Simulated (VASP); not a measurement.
# Au: band structure

Au, Fm-3m (no. 225), 1 atom in the cell. RevPBE; PAW potentials Au (PBE set).

What the run is for: bands; Route: KPOINTS_OPT.

## Input

INCAR:
```
GGA = RE ; ISMEAR = 1
SIGMA = 0.05 ; LWAVE = F
LCHARG = F ; NBANDS = 30
PREC = Accurate ; LASPH = T
LREAL = F ; ALGO = Normal
EDIFF = 1E-7 ; NELM = 120
GGA_COMPAT = F ; ENCUT = 460
LMAXMIX = 6
```

KPOINTS:
```
Automatic mesh
0
Gamma
  18 18 18
  0 0 0
```

KPOINTS_OPT:
```
path GXWKGLUWLK,UX
12
line-mode
reciprocal
 0.0000000000  0.0000000000  0.0000000000  G
 0.5000000000  0.0000000000  0.5000000000  X

 0.5000000000  0.0000000000  0.5000000000  X
 0.5000000000  0.2500000000  0.7500000000  W

 0.5000000000  0.2500000000  0.7500000000  W
 0.3750000000  0.3750000000  0.7500000000  K

 0.3750000000  0.3750000000  0.7500000000  K
 0.0000000000  0.0000000000  0.0000000000  G

 0.0000000000  0.0000000000  0.0000000000  G
 0.5000000000  0.5000000000  0.5000000000  L

 0.5000000000  0.5000000000  0.5000000000  L
 0.6250000000  0.2500000000  0.6250000000  U

 0.6250000000  0.2500000000  0.6250000000  U
 0.5000000000  0.2500000000  0.7500000000  W

 0.5000000000  0.2500000000  0.7500000000  W
 0.5000000000  0.5000000000  0.5000000000  L

 0.5000000000  0.5000000000  0.5000000000  L
 0.3750000000  0.3750000000  0.7500000000  K

 0.6250000000  0.2500000000  0.6250000000  U
 0.5000000000  0.0000000000  0.5000000000  X
```

POSCAR:
```
Au
1.0
    0.0000000000      2.0350000000      2.0350000000
    2.0350000000      0.0000000000      2.0350000000
    2.0350000000      2.0350000000      0.0000000000
Au
1
Direct
    0.0000000000      0.0000000000      0.0000000000
```

Commands:
```
cat potpaw_PBE.64/Au/POTCAR > POTCAR
mpirun -np 1 vasp_std > vasp.out
```

## Result

- Smallest gap over path and mesh (eV): 0.000
- Fermi level (eV): 9.724

Limits: Spin-orbit coupling is off, though it shifts bands of the heavy elements by a tenth of an eV or more.

VASP 6.6.1 took 51 s on 1 core (Intel Xeon Platinum 8488C (Sapphire Rapids)), a shared host.
